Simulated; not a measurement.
Method: DFT PBE, scalar-relativistic, plane waves, PAW. All cells share a 420 eV cutoff and Γ-centred k meshes spaced about 0.3 Å⁻¹ or finer (0.25 for metals, 2π included). No spin polarisation.

Relaxed structures of SiB₅, with energies over the first row. Coordination counts B atoms around Si (those within 1.25 times the shortest such distance or 1.15 times the sum of covalent radii, 1.27 where that leaves under three).

```json
{"#": "1", "form": "C2/m", "sites": "Si 4i; B 4i, 8j, 8j", "V (Å³/atom)": "9.0", "coordination": "Si 7", "ΔE (meV/atom)": "0"}
{"#": "2", "form": "C2/m", "sites": "Si 4i; B 8j, 4i, 8j", "V (Å³/atom)": "9.6", "coordination": "Si 5", "ΔE (meV/atom)": "212"}
```

A further structure, relaxed alike:

```cif
data_structure
_symmetry_space_group_name_H-M 'P-6m2'
_symmetry_Int_Tables_number 187
_cell_length_a 2.8310
_cell_length_b 2.8310
_cell_length_c 7.3627
_cell_angle_alpha 90.000
_cell_angle_beta 90.000
_cell_angle_gamma 120.000
_cell_volume 51.10
loop_
_atom_site_label
_atom_site_type_symbol
_atom_site_symmetry_multiplicity
_atom_site_Wyckoff_symbol
_atom_site_fract_x
_atom_site_fract_y
_atom_site_fract_z
_atom_site_occupancy
Si1 Si 1 f 0.66667 0.33333 0.50000 1
B1 B 2 h 0.33333 0.66667 0.12396 1
B2 B 2 i 0.66667 0.33333 0.77678 1
B3 B 1 e 0.66667 0.33333 0.00000 1
```

Question: Place it among the others.

Answer: It falls between rows 1 and 2, 154 meV/atom above row 1, with space group P-6m2 (No. 187) and 8.5 Å³/atom. Counting B atoms around Si, this cell has Si 2 and row 1 has Si 7. This cell holds B–B nets (shortest 1.64 Å); row 1 holds B–B bonds in all directions (shortest 1.69 Å). Around Si lie 2 B at 2.04 Å; B on a site of symmetry 3m has 7 B at 1.79–1.87 Å; B on a second site of symmetry 3m has 1 B at 1.64 Å, 3 B at 1.79 Å and 1 Si at 2.04 Å; B on a site of symmetry -6m2 is surrounded by 2 B at 1.64 Å and 6 B at 1.87 Å.

Even the lowest cell shown lies +0.12 eV/atom against the elements' standard structures at this level. With atoms moved at random, row 1 came back. Row 2 and the further cell had no clear such test and can be saddle points. Some candidate types were left out of the draw beforehand, so a known form may be missing.

Wall times, where recorded: PBE cell relaxation (3 runs, 6 to 12 atoms), 36 s to 4.5 min each on one thread; PBE phonon run, 8 min on 3 threads. They ran on AMD EPYC 7R43 (Zen 3). Launch command of the longest: `dft run input.yaml --threads 3 --pin off --max-ram 7680MiB --backend cpu --events-out ev --progress --plain --runs-dir out`. Each time covers all that its run computed. The hosts were shared with other jobs. The program was a development build.
